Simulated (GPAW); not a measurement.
The system is CuO.

```
Cu O
1.0
     3.42205    0.00000    0.00000
     0.00000    3.42205    0.00000
     0.00000    0.00000    4.26046
Cu O
2 2
Direct
  0.00000 0.50000 0.00000
  0.50000 0.00000 0.50000
  0.00000 0.00000 0.25000
  0.00000 0.00000 0.75000
```

Measurements of this composition are mostly on another form, of space group No. 15.

```yaml
Program: GPAW 26.7.0
Task: relaxation of cell and atoms
Functional: LDA
Potentials_or_basis: the program's PAW data sets (release 1.2.1) made for this functional
Cutoff: 800 eV
Basis: pw
k_mesh: 6 × 6 × 5
Occupations: fermi-dirac, width 0.05 eV
Spin: no spin polarisation
```

At the start: pressure -13.2 GPa; volume 12.47 Å³/atom.

Question: How do energy, volume and symmetry change on relaxing?

Answer: Over 10 steps the energy falls by 444.6 meV/atom and the volume is 10.36 Å³/atom (-16.9 %); space group P4_2/mmc (No. 131, to 0.05 Å).

The path:
| step | energy change (eV) | largest force (eV/Å) | pressure (GPa) | volume (Å³) |
| --- | --- | --- | --- | --- |
| 1 | 0.0000 | 0.0000 | -13.23 | 49.89 |
| 2 | -0.1091 | 0.0000 | -12.43 | 49.34 |
| 3 | -0.8045 | 0.0000 | -5.21 | 45.64 |
| 4 | -1.2677 | 0.0000 | 4.84 | 42.36 |
| 5 | -1.4619 | 0.0000 | 16.59 | 39.60 |
| 6 | -1.5284 | 0.0000 | 15.99 | 39.51 |
| 7 | -1.7295 | 0.0000 | 7.78 | 40.25 |
| 8 | -1.7757 | 0.0000 | 1.18 | 41.15 |
| 9 | -1.7779 | 0.0000 | 0.31 | 41.36 |
| 10 | -1.7785 | 0.0000 | -0.01 | 41.46 |

Final structure:
```xyz
4
Lattice="2.8597 0.0000 0.0000 0.0000 2.8597 0.0000 0.0000 0.0000 5.0695" Properties=species:S:1:pos:R:3 pbc="T T T"
Cu    0.0000    1.4298    0.0000
Cu    1.4298    0.0000    2.5347
O     0.0000    0.0000    1.2674
O     0.0000    0.0000    3.8021
```

Caveat: with this Cu data set, volumes or pressures lay over 1.5 % or 2 GPa off other programs in two to four cells of ten; the real-space grid changes only in steps as the cell moves; the volume moved by over 15 % at a fixed basis, so the end points are rough; the run has no spin polarisation.

Run time: the LDA cell relaxation behind this (4 atoms in its input) took 14 min on one thread of Arm Neoverse V1. The host was shared with other jobs, which can slow a run.
